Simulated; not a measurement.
**What a trial cell of BaTiSi relaxes into**

Level of theory: DFT PBE, scalar-relativistic, plane waves, PAW. Cutoff 420 eV, Γ-centred k mesh, Gaussian smearing, no spin polarisation in the final step.

BaTiSi was placed on the sites of a reported AlClO cell (Pmmn, No. 59), with Ba in place of Al, Ti in place of Cl, Si in place of O, at a guessed volume.

```xyz
6
Lattice="3.9795 0.0000 0.0000 0.0000 3.9906 0.0000 0.0000 0.0000 8.4552" Properties=species:S:1:pos:R:3 pbc="T T T"
Ba    0.0000    1.9953    0.5919
Ba    1.9898    0.0000    7.8633
Ti    1.9898    1.9953    2.5365
Ti    0.0000    0.0000    5.9186
Si    1.9898    1.9953    7.9478
Si    0.0000    0.0000    0.5073
```

Cell and atoms relax at zero pressure; the relaxation can't lower the symmetry of the start. After a coarse first stage the cell is made exact in the group found at 0.06 Å.

The zero of energy is the elements' standard structures at the same level; no fitted shifts are applied.

(1) Which crystal results?

(2) What are its volume, energy, density and gap?

Answers

(1) It keeps Pmmn (No. 59), but not the shape of the type it started on. Conventional cell: a = 3.137 Å, b = 6.175 Å, c = 8.560 Å. Around Ba lie 4 Si at 3.11–3.28 Å, 2 Ba at 3.14 Å and 4 Ti at 3.59–3.72 Å (next Si at 4.42 Å); Ti has 1 Si at 2.45 Å; Si has 1 Ti at 2.45 Å.

```xyz
6
Lattice="3.1369 0.0000 0.0000 0.0000 6.1749 0.0000 0.0000 0.0000 8.5596" Properties=species:S:1:pos:R:3 pbc="T T T"
Ba    0.0000    3.0875    1.6281
Ba    1.5685    0.0000    6.9315
Ti    0.0000    0.0000    3.7066
Ti    1.5685    3.0875    4.8530
Si    0.0000    0.0000    1.2576
Si    1.5685    3.0875    7.3020
```

(2) The volume per atom is 27.63 Å³, the density is 4.27 g/cm³ and the energy over the elements is 0.58 eV/atom. The gap on the 12×6×6 mesh is 0 eV (a metal).

The final run used a 12×6×6 mesh on its 6-atom cell and 0.10 eV smearing. For metals, differences of a few meV/atom aren't resolved. Symmetry constrained the relaxation, so the result can be a saddle point.

Cost: 4 runs of about 8.8 core-minutes in all, on Arm Neoverse V1 (shared hosts).